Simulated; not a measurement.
# Equation of state of platinum, dhcp

Theory: DFT, PBEsol, plane waves (420 eV) with PAW, scalar-relativistic. The PAW files were generated under PBE, with cores re-solved for the functional.

The cell is scaled uniformly from the relaxed one, with fractional coordinates and shape fixed. Energies are extrapolated to zero smearing, pressures are those at the given smearing. Magnetic state: spin not included.

```
V (Å³/atom)  E − E₀ (meV/atom)  P (GPa)
     13.285              246.7    50.86
     13.889               98.6    29.50
     14.493               21.6    12.89
     15.097                0.0    -0.01
     15.701               21.2    -9.99
     16.304               75.5   -17.68
     16.908              155.2   -23.56
```

Q: Fit a third-order Birch-Murnaghan equation.

A: V₀ = 15.07 Å³/atom, B₀ = 285 GPa, B₀′ = 5.4.

Timing: 7 timed runs behind this (PBEsol equation of state; inputs of 4 atoms) took 3.8 to 5.4 s of wall time each (median 4.4 s), on 2 threads (processor not recorded). The program was a development build.
